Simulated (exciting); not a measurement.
# Nb3W (P6/mmm) in exciting: reference runs

Aim: a first look at Nb3W with PBE, on the cell as given.

Program: exciting sodium. These are calculated values, not measurements. Logs are shortened: lines on timing, memory, paths and dates and some standing lists are left out, and cuts for length are marked.

## (1) Starting point

It takes space group P6/mmm (No. 191, hexagonal). Conventional cell: a = 4.205 Å, b = 4.205 Å, c = 4.438 Å, α = 90.00°, β = 90.00°, γ = 120.00°. Nb (site symmetry 6/mmm) has 2 W at 2.22 Å as nearest neighbours. Nb (site symmetry -6m2) is surrounded by 3 Nb at 2.43 Å and 3 W at 2.43 Å. W (site symmetry 6/mmm) is surrounded by 8 Nb at 2.22 to 2.43 Å.

The cell was built by a generator and needn't be a form met in nature.

## (2) Single point, PBE

The input, input.xml:

```xml
<input>
  <title>Nb3W</title>
  <structure speciespath="./" tshift="false">
    <crystal scale="1">
      <basevect>7.946801909372 0.000000000000 0.000000000000</basevect>
      <basevect>-3.973400964135 6.882132327251 0.000000000000</basevect>
      <basevect>0.000000000000 0.000000000000 8.387024135878</basevect>
    </crystal>
    <species speciesfile="Nb.xml" rmt="2.02">
      <atom coord="0.000000000000 0.000000000000 0.500000000000"/>
      <atom coord="0.333333330000 0.666666670000 0.000000000000"/>
      <atom coord="0.666666670000 0.333333330000 0.000000000000"/>
    </species>
    <species speciesfile="W.xml" rmt="2.02">
      <atom coord="0.000000000000 0.000000000000 0.000000000000"/>
    </species>
  </structure>
  <groundstate do="fromscratch" ngridk="7 7 6" rgkmax="9" gmaxvr="14" lmaxapw="10" lmaxmat="10" lmaxvr="8" xctype="GGA_PBE" stype="Fermi Dirac" swidth="0.00183747" nempty="30" ValenceRelativity="iora*" epsengy="1e-05" epspot="1e-05" maxscl="60" tforce="true" outputlevel="normal"/>
  <properties>
    <chargedensityplot>
      <plot3d>
        <box grid="22 22 23">
          <origin coord="0 0 0"/>
          <point coord="1 0 0"/>
          <point coord="0 1 0"/>
          <point coord="0 0 1"/>
        </box>
      </plot3d>
    </chargedensityplot>
    <elfplot>
      <plot3d>
        <box grid="22 22 23">
          <origin coord="0 0 0"/>
          <point coord="1 0 0"/>
          <point coord="0 1 0"/>
          <point coord="0 0 1"/>
        </box>
      </plot3d>
    </elfplot>
    <exccplot>
      <plot3d>
        <box grid="22 22 23">
          <origin coord="0 0 0"/>
          <point coord="1 0 0"/>
          <point coord="0 1 0"/>
          <point coord="0 0 1"/>
        </box>
      </plot3d>
    </exccplot>
  </properties>
</input>
```

Potentials or basis: all-electron LAPW+lo, shipped species files, valence relativity iora*.

On the command line:

```console
> OMP_NUM_THREADS=1 exciting_smp
```

INFO.OUT:

```text
================================================================================
EXCITING SODIUM started
All units are atomic (Hartree, Bohr, etc.)
================================================================================

********************************************************************************
* Ground-state run starting from atomic densities                              *
********************************************************************************

++++++++++++++++++++++++++++++++++++++++++++++++++++++++++++++++++++++++++++++++
+ Starting initialization                                                      +
++++++++++++++++++++++++++++++++++++++++++++++++++++++++++++++++++++++++++++++++

 Lattice vectors (cartesian) :
      7.9468019094      0.0000000000      0.0000000000
     -3.9734009641      6.8821323273      0.0000000000
      0.0000000000      0.0000000000      8.3870241359

 Reciprocal lattice vectors (cartesian) :
      0.7906558360      0.4564853612     -0.0000000000
      0.0000000000      0.9129707202      0.0000000000
      0.0000000000     -0.0000000000      0.7491555056

 Unit cell volume                           :     458.6942532413
 Brillouin zone volume                      :       0.5407746264

 Species :    1 (Nb)
     parameters loaded from                 :    Nb.xml
     name                                   :    niobium
     nuclear charge                         :     -41.00000000
     electronic charge                      :      41.00000000
     atomic mass                            :  169357.97030000
     muffin-tin radius                      :       2.02000000
     # of radial points in muffin-tin       :     400

     atomic positions (lattice) :
       1 :   0.00000000  0.00000000  0.50000000
       2 :   0.33333333  0.66666667  0.00000000
       3 :   0.66666667  0.33333333  0.00000000

 Species :    2 (W)
     parameters loaded from                 :    W.xml
     name                                   :    tungsten
     nuclear charge                         :     -74.00000000
     electronic charge                      :      74.00000000
     atomic mass                            :  335119.81910000
     muffin-tin radius                      :       2.02000000
     # of radial points in muffin-tin       :     450

     atomic positions (lattice) :
       1 :   0.00000000  0.00000000  0.00000000

 Total number of atoms per unit cell        :       4

 Spin treatment                             :    spin-unpolarised

 Number of Bravais lattice symmetries       :      24
 Number of crystal symmetries               :      24

 k-point grid                               :       7    7    6
 Total number of k-points                   :      32
 k-point set is reduced with crystal symmetries

 R^MT_min * |G+k|_max (rgkmax)              :       9.00000000
 Species with R^MT_min                      :       1 (Nb)
 Maximum |G+k| for APW functions            :       4.45544554
 Maximum |G| for potential and density      :      14.00000000

 G-vector grid sizes                        :      36    36    40
 Total number of G-vectors                  :   21247

 Maximum angular momentum used for
     APW functions                          :      10
     computing H and O matrix elements      :      10
     potential and density                  :       8
     inner part of muffin-tin               :       2

 Total nuclear charge                       :    -197.00000000
 Total electronic charge                    :     197.00000000
 Total core charge                          :     130.00000000
 Total valence charge                       :      67.00000000

 Number of empty states                     :      30
 Total number of valence states             :      64

 Maximum Hamiltonian size                   :     768
 Maximum number of plane-waves              :     702
 Total number of local-orbitals             :      66

 Exchange-correlation type                  :      20
     Perdew-Burke-Ernzerhof, Phys. Rev. Lett. 77, 3865 (1996)
     Generalised gradient approximation (GGA)

 Smearing scheme                            :    Fermi-Dirac
 Smearing width                             :       0.00183747

 Using multisecant Broyden potential mixing

++++++++++++++++++++++++++++++++++++++++++++++++++++++++++++++++++++++++++++++++
+ Ending initialization                                                        +
++++++++++++++++++++++++++++++++++++++++++++++++++++++++++++++++++++++++++++++++

********************************************************************************
* Groundstate module started                                                   *
********************************************************************************
 Output level for this task is set to normal

++++++++++++++++++++++++++++++++++++++++++++++++++++++++++++++++++++++++++++++++
+ Self-consistent loop started                                                 +
++++++++++++++++++++++++++++++++++++++++++++++++++++++++++++++++++++++++++++++++
 Density and potential initialised from atomic data

++++++++++++++++++++++++++++++++++++++++++++++++++++++++++++++++++++++++++++++++
+ SCF iteration number :    1                                                  +
++++++++++++++++++++++++++++++++++++++++++++++++++++++++++++++++++++++++++++++++
 Total energy                               :    -27658.97465065
 _______________________________________________________________
 Fermi energy                               :         0.55421901
 Kinetic energy                             :     30046.69633097
 Coulomb energy                             :    -57022.19437367
 Exchange energy                            :      -672.51086971
 Correlation energy                         :       -10.96573823
[... 538 lines left out ...]
 RMS change in effective potential (target) :  0.657777E-08  ( 0.100000E-04)
 Absolute change in total energy   (target) :  0.336661E-05  ( 0.100000E-04)
 Charge distance                   (target) :  0.213392E-08  ( 0.100000E-04)
 Abs. change in max-nonIBS-force   (target) :   0.00000      ( 0.500000E-04)

++++++++++++++++++++++++++++++++++++++++++++++++++++++++++++++++++++++++++++++++
| Convergency criteria checked for the last 2 iterations                       +
| Convergence targets achieved. Performing final SCF iteration                 +
++++++++++++++++++++++++++++++++++++++++++++++++++++++++++++++++++++++++++++++++
 Total energy                               :    -27627.18873546
 _______________________________________________________________
 Fermi energy                               :         0.56604378
 Kinetic energy                             :     30079.43540604
 Coulomb energy                             :    -57023.25720625
 Exchange energy                            :      -672.41248785
 Correlation energy                         :       -10.95444740

 DOS at Fermi energy (states/Ha/cell)       :        79.85147919

 Electron charges :
     core                                   :       130.00000000
     core leakage                           :         0.00028719
     valence                                :        67.00000000
     interstitial                           :        12.60205084
     charge in muffin-tin spheres :
                  atom     1    Nb          :        37.73917963
                  atom     2    Nb          :        37.89039880
                  atom     3    Nb          :        37.89039880
                  atom     4     W          :        70.87797193
     total charge in muffin-tins            :       184.39794916
     total charge                           :       197.00000000

++++++++++++++++++++++++++++++++++++++++++++++++++++++++++++++++++++++++++++++++
+ Self-consistent loop stopped                                                 +
++++++++++++++++++++++++++++++++++++++++++++++++++++++++++++++++++++++++++++++++
 STATE.OUT is written

--------------------------------------------------------------------------------
- Writing atomic positions and forces                                          -
--------------------------------------------------------------------------------

 Atomic positions (lattice) :
 atom     1  Nb  :     0.00000000    0.00000000    0.50000000
 atom     2  Nb  :     0.33333333    0.66666667    0.00000000
 atom     3  Nb  :     0.66666667    0.33333333    0.00000000
 atom     4   W  :     0.00000000    0.00000000    0.00000000

 Total atomic forces including IBS (cartesian) :
 atom     1  Nb  :    -0.00000000   -0.00000000    0.00000000
 atom     2  Nb  :     0.00000000   -0.00000000    0.00000000
 atom     3  Nb  :     0.00000000    0.00000000    0.00000000
 atom     4   W  :    -0.00000000   -0.00000000    0.00000000

 Atomic force components including IBS (cartesian) :
 atom     1  Nb  :     0.00000000   -0.00000000    0.00000000   HF force
                 :    -0.00000000   -0.00000000    0.00000000   core correction
                 :     0.00000000    0.00000000    0.00000000   IBS correction
 atom     2  Nb  :    -0.00000000    0.00000000    0.00000000   HF force
                 :    -0.00000000   -0.00000000    0.00000000   core correction
                 :    -0.00000000    0.00000000    0.00000000   IBS correction
 atom     3  Nb  :     0.00000000   -0.00000000    0.00000000   HF force
                 :     0.00000000    0.00000000    0.00000000   core correction
                 :     0.00000000   -0.00000000    0.00000000   IBS correction
 atom     4   W  :     0.00000000    0.00000000    0.00000000   HF force
                 :    -0.00000000   -0.00000000    0.00000000   core correction
                 :     0.00000000    0.00000000    0.00000000   IBS correction

********************************************************************************
* Groundstate module stopped                                                   *
********************************************************************************

--------------------------------------------------------------------------------
- CAUTION! Warnings have been written in file WARNING.OUT !                    -
--------------------------------------------------------------------------------
================================================================================
| EXCITING SODIUM stopped                                                      =
================================================================================
```

Run time: 6.5 min. Hardware: 1 thread of Intel Xeon 6975P-C (Granite Rapids), shared host; peak memory 0.21 GiB.

Results:

- Free energy: -751774.1282 eV
- Band gap on the k mesh: none (metal or under the smearing width)
- All electrons inside the program's atomic spheres: Nb 37.74, 37.89; W 70.88 (radii Nb 2.02, W 2.02 bohr)

Caveat: the log's total energy holds no entropy term; the free energy is that total less TS from the occupations. The run has no spin-orbit coupling, so splittings on W are missing.
